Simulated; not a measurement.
# An added H started as a split pair with a Se atom in rocksalt PbSe, 65 atoms, charge +1

All numbers come from an electronic-structure code (PAW, plane waves, no spin–orbit coupling) at the single k point (¼, ¼, ¼) without its symmetry partners. The atoms were relaxed with PBEsol in a fixed cell; other functionals are single points on those atoms unless said otherwise. The valence top and gap of the host come from the perfect supercell at Γ, which can miss a band edge that doesn't fold there, PBEsol gap 0.11 eV, HSE06 gap 0.71 eV, r²SCAN gap 0.52 eV. The charge correction uses an assumed dielectric constant of 210.

Cell: a = 12.200 Å, b = 12.200 Å, c = 12.200 Å, α = 90.00°, β = 90.00°, γ = 90.00°.

Nearest atoms after relaxation, from the placed atom (for vacancies from the middle of the vacant sites): Se at 1.52 Å, Pb at 2.54 Å, Pb at 2.55 Å, Se at 2.65 Å, Pb at 3.37 Å, Pb at 3.57 Å.

Chemical potentials μ are those of reference phases of the elements at zero temperature by the same functional (the usual solids, diamond for C, grey Sn, and the molecules H2, N2, O2, F2, Cl2, Br2 and S8).

| functional | E(defect) − E(host) − Σ nμ + q·E_VBM (eV) | monopole (eV) | alignment (eV) | formation energy at E_F = VBM (eV) | moment (μB) | wall time, shared host |
| --- | --- | --- | --- | --- | --- | --- |
| PBEsol | 0.89 | 0.01 | -0.05 | 0.85 | 0 (no spin) | 7.5 s on NVIDIA GB200 (relaxation) |

(1) Estimate the formation energy and moment that HSE06 gives on these atoms.

(2) How does the monopole term follow by hand for this cubic cell?

All elements are taken at their own reference at once; growth conditions shift these energies, within the limits that competing phases set.

One k point and a cell of this size can leave errors of several tenths of an eV in such numbers.

## Answers

(1) 0.83 eV at E_F = VBM (0.86 eV before the monopole term 0.01 eV and the alignment -0.04 eV), moment 0 (no spin). r²SCAN gives 1.03 eV.

(2) q²·α·e²/(4πε₀)/(2εL) with the Madelung constant α = 2.837 and e²/4πε₀ = 14.40 eV·Å: 1 × 2.837 × 14.40 / (2 × 210 × 12.200) = 0.01 eV.
